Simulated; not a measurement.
## EuF2 (fluorite structure)

The computed numbers are results of PBE, scalar-relativistic (collinear spin) in a plane-wave PAW code at 420 eV, 10×10×10 k-mesh, Gaussian smearing of 0.05 eV. The datasets are the program's generated set soft_2.

```
Eu F
1.0
     0.00000    2.93889    2.93889
     2.93889    0.00000    2.93889
     2.93889    2.93889    0.00000
Eu F
1 2
Direct
  0.00000 0.00000 0.00000
  0.25000 0.25000 0.25000
  0.75000 0.75000 0.75000
```

The start was a prototype's sites filled with these elements; the Crystallography Open Database holds the compound in this structure.

Magnetic state: ferromagnetic, site spin moments Eu 6.75 μB.

Question: Which orbitals carry the states at the Fermi level, and how many states are there?

Answer: The filled and empty bands only just touch, so this is a zero-gap or semimetallic case rather than a good metal. Within 0.1 eV of it: Eu 4f 97 % (shares among the projected shells). The Fermi level sits on a steep edge: the density of states is 9.8, 0.0 and 0.0 states/eV per cell at −0.1, 0 and +0.1 eV.

Density of states (tetrahedra, averaged over 0.5 eV; states/eV per cell of 3 atoms; energy in eV from the Fermi level; projections on Löwdin-orthogonalised atomic orbitals, summed over sites):

```tsv
E	total	F 2p	Eu 4f up	Eu 4f down	Eu 5d up	Eu 5d down
-7.60	6.1	5.5	0.0	0.0	0.1	0.2
-7.10	9.2	8.8	0.1	0.0	0.1	0.1
-6.60	1.6	1.5	0.0	0.0	0.0	0.0
-6.10	0.0	0.0	0.0	0.0	0.0	0.0
-5.60	0.0	0.0	0.0	0.0	0.0	0.0
-5.10	0.0	0.0	0.0	0.0	0.0	0.0
-4.60	0.0	0.0	0.0	0.0	0.0	0.0
-4.10	0.0	0.0	0.0	0.0	0.0	0.0
-3.60	0.0	0.0	0.0	0.0	0.0	0.0
-3.10	0.0	0.0	0.0	0.0	0.0	0.0
-2.60	0.0	0.0	0.0	0.0	0.0	0.0
-2.10	0.0	0.0	0.0	0.0	0.0	0.0
-1.60	0.0	0.0	0.0	0.0	0.0	0.0
-1.10	0.0	0.0	0.0	0.0	0.0	0.0
-0.60	0.2	0.0	0.2	0.0	0.0	0.0
-0.10	13.9	0.1	13.7	0.0	0.0	0.0
0.40	0.1	0.0	0.0	0.0	0.0	0.0
0.90	0.4	0.0	0.0	0.0	0.2	0.0
1.40	1.6	0.2	0.0	0.0	0.8	0.3
1.90	1.6	0.1	0.0	0.1	0.3	0.8
2.40	1.0	0.0	0.0	0.0	0.7	0.1
2.90	2.6	0.1	0.0	0.0	2.1	0.0
3.40	2.6	0.1	0.0	0.1	1.0	1.2
3.90	3.7	0.1	0.0	0.4	0.9	1.7
4.40	13.4	0.1	0.0	11.8	0.2	1.0
4.90	5.2	0.3	0.0	1.4	2.3	0.9
5.40	0.8	0.1	0.0	0.0	0.2	0.2
5.90	2.2	0.2	0.0	0.0	0.0	1.7
```

Formal charges Eu²⁺, F⁻ leave Eu²⁺ with an open 4f⁷ shell. Exchange should fill one spin channel of a half-filled shell and leave an insulator, so a metal points to the functional or the structure. The run still finds no gap: within 0.1 eV of the Fermi level the projected states are 97 % Eu 4f.

Hund's first rule gives Eu²⁺ with 7 f electrons 7 unpaired spins, a spin moment of 7 μB; the run has 6.75 μB on Eu (atomic spheres) and 7.00 f electrons on orthogonalised orbitals. The moment is close to the ion's, so in this run the shell is localised and nearly fully polarised.

Without a U or exact exchange the f states pile up at the Fermi level, so the metal found here may be the functional's error. Scalar-relativistic only: spin–orbit splittings of the heavy atoms' levels are missing. The run wasn't fully tested for a lower electronic state. Site moments are of spin, integrated over atomic spheres. The relaxed cell is 4 % larger in volume than the cell of this structure in the Crystallography Open Database (16.23 Å³/atom, 1963).

Cost: the run behind this (3 atoms in its input, 2 SCF iterations) took 20 s (wall time) on 2 threads of AMD EPYC 7R43 (Zen 3), with a peak memory of 0.52 GiB. The command was `dft run input.yaml --threads 2 --pin off --max-ram 2662MiB --backend cpu --events-out ev --progress --plain --runs-dir out`. The host was shared with other jobs. The program was a development build.
